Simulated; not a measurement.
## Formation energy of ThP (rocksalt structure)

The computed numbers are results of r²SCAN, scalar-relativistic (no spin polarisation) in a plane-wave PAW code at 500 eV, Γ-centred 10×10×10 mesh, 0.05 eV Gaussian smearing. The datasets are the program's generated set soft_2.

The start was a prototype's sites filled with these elements; the Crystallography Open Database holds the compound in this structure.

Symmetry: Fm-3m, No. 225, cubic system. The conventional cell has a = 5.869 Å, b = 5.869 Å, c = 5.869 Å, α = 90.00°, β = 90.00°, γ = 90.00°. Th (site symmetry m-3m) is surrounded by 6 P at 2.93 Å. Around P (site symmetry m-3m) lie 6 Th at 2.93 Å. (Shells end 15 % past the nearest neighbour.)

The elements were computed in their standard states with the same datasets, cutoff and functional (metals past bismuth relaxed, though not below 94.5 % of their measured volumes, the rest of the way estimated from pressure and bulk modulus). Absolute energies hang on the potentials; compare differences alone.

Energy of the relaxed cell (2 atoms, smearing extrapolated to zero): -14007.198 eV. Elements, in eV/atom: Th -13244.567, P -759.165.

Question: What is the formation energy?

Answer: [-14007.198 − (1 × -13244.567 + 1 × -759.165)] / 2 = -1.73 eV/atom, or -167 kJ per mole of atoms.

The value is for 0 K, without zero-point energy. A negative value shows stability against the elements alone, not against other compounds or structures.

The calculation's cell holds 17 valence electrons, an odd number. Without magnetic order each band takes two, so one stays part-filled and the crystal must be a metal. (Only strong correlation, outside this picture, could make a Mott insulator of it.) A formal count (Th⁴⁺, P³⁻) leaves 1 electron a formula unit beyond the anions' closed shells. It goes into the bands above the anion p states, which fits the metal found.

No spin–orbit coupling, a notable omission for heavy elements. Spin polarisation wasn't tried.

Run times: 6 of the runs behind this (r2SCAN single point; inputs of 2 atoms) took 2.6 to 9.6 s of wall time each (median 2.8 s), on 2 threads (processor not recorded). The program was a development build.
